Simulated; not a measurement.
The calculation used an electronic-structure code, DFT PBE, scalar-relativistic, plane waves, PAW. Settings: cutoff 420 eV, Γ-centred meshes spaced at most about 0.3 Å⁻¹ (2π included), Gaussian smearing. No spin polarisation.

Each guess is relaxed in cell and atoms at zero pressure, on a coarse mesh first where it starts far from rest and then on a converged one. The steps can't lower the symmetry of the start, but it can rise. Energies are static (0 K, no zero-point motion).

Two unrelaxed guesses for Mg2CdO3:

A.

```
CELL_PARAMETERS angstrom
3.42439 0.00000 0.00000
-1.71220 2.96561 0.00000
0.00000 0.00000 8.38801
ATOMIC_POSITIONS crystal
Mg 0.66667 0.33333 0.83333
Mg 0.33333 0.66667 0.16667
Cd 0.00000 0.00000 0.50000
O 0.33333 0.66667 0.66667
O 0.66667 0.33333 0.33333
O 0.00000 0.00000 0.00000
```

B.

```
CELL_PARAMETERS angstrom
-1.71220 1.71220 7.26423
1.71220 -1.71220 7.26423
1.71220 1.71220 -7.26423
ATOMIC_POSITIONS crystal
Mg 0.83333 0.83333 0.00000
Mg 0.16667 0.16667 0.00000
Cd 0.50000 0.50000 0.00000
O 0.00000 0.00000 0.00000
O 0.66667 0.66667 0.00000
O 0.33333 0.33333 0.00000
```

Problem. Where do they end, and which end is lower?

Solution. A ends lower, by 59 meV/atom. A: P-3m1 at 14.2 Å³/atom → P-3m1 at 10.9 Å³/atom; B: I4/mmm at 14.2 Å³/atom → I4/mmm at 11.2 Å³/atom. Counting O atoms around Cd and Mg (those within 1.25 times the shortest such distance or 1.15 times the sum of covalent radii, 1.27 where that leaves under three), the end of A and the end of B both have Mg 6, Cd 6. End of A. Conventional cell: a = 3.118 Å, c = 7.786 Å. Around Mg lie 6 O at 2.14–2.17 Å; Cd is surrounded by 6 O at 2.36 Å; around O on a site of symmetry 3m lie 3 Mg at 2.14 Å and 3 Cd at 2.36 Å; 1 more site not described. End of B. Conventional cell: a = 3.176 Å, c = 13.358 Å. Around Mg lie 1 O at 2.07 Å and 5 O at 2.25–2.27 Å; around Cd lie 6 O at 2.25–2.34 Å; O on a site of symmetry 4/mmm is surrounded by 4 Cd at 2.25 Å and 2 Mg at 2.27 Å; 1 more site not described.

Cells without such a test can be saddle points. Shaken at random and relaxed again, the end of A came back. Neither end is the lowest form computed: that has Mg and Cd ordered on wurtzite sites, space group Cmc2_1 (No. 36) and lies 8 meV/atom below the better end. Some structure types and database cells were kept out of the candidates from the start, so a known form may be missing.
